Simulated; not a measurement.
The elements of this relaxed trial crystal are hidden behind letters.

```
lattice vectors (Å)
   2.9333    0.0000    0.0000
  -1.4666    2.5403    0.0000
   0.0000    0.0000   16.9980
fractional positions
X 0.0000 0.0000 0.0000
Z 0.0000 0.0000 0.8354
Z 0.0000 0.0000 0.1646
Z 0.0000 0.0000 0.3325
Z 0.0000 0.0000 0.5000
Z 0.0000 0.0000 0.6675
Q 0.6667 0.3333 0.9144
Q 0.6667 0.3333 0.0856
Q 0.6667 0.3333 0.2501
Q 0.6667 0.3333 0.4165
Q 0.6667 0.3333 0.5835
Q 0.6667 0.3333 0.7499
```

All numbers below come from an electronic-structure code, DFT PBE, scalar-relativistic, plane waves, PAW. Cutoff 420 eV, Γ-centred 12×12×4 mesh (12-atom cell), Gaussian smearing of 0.10 eV, collinear spin.

- Space group: P-6m2 (No. 187)
- Conventional cell: a = 2.933 Å, c = 16.998 Å
- Volume per atom: 10.55 Å³
- Density: 13.62 g/cm³
- Formation energy: −0.15 eV/atom
- Gap on the 12×12×4 mesh of the 12-atom cell: 0 eV (a metal)
- Net moment per atom: 0.05 μB

Energies are uncorrected and count from the elements' standard states at the same level.

Question: X is a d-block element of period 4, Z is a d-block element of period 6 and Q is a p-block element of period 2. Which elements are they?

Answer: X = Ti, Z = W, Q = C, so the formula is TiW5C6. Density times volume gives a mean mass of 13.62 × 10.55/1.6605 = 86.5 u per atom, and this set has 86.6 u. Ti is surrounded by 6 C at 2.23 Å, 2 W at 2.80 Å and 6 Ti at 2.93 Å; W on a site of symmetry 3m is surrounded by 6 C at 2.16–2.23 Å, 1 Ti at 2.80 Å and 7 W at 2.85–2.93 Å; C on its first site has 3 W at 2.16 Å and 3 Ti at 2.23 Å; 4 more sites not described. Other sets within the hints have nearly the same mass, so mass alone doesn't settle it; this one was computed.

These runs have no spin–orbit coupling, which can matter for W. Another magnetic order may lie lower. A structure relaxed within its symmetry needn't be a true minimum.

Wall-clock times with 12 atoms in the input, where recorded: PBE single point (2 runs), 7 to 24 s each; PBE cell relaxation (2 runs), 60 s to 14 min each. They ran on one thread of Arm Neoverse V2. Launch command: `dft run input.yaml --threads 1 --pin off --max-ram 2560MiB --backend cpu --events-out ev --progress --plain --runs-dir out`. The times give a sense of scale, and aren't a controlled comparison. The hosts were shared, so the times are rough. The program was a development build.
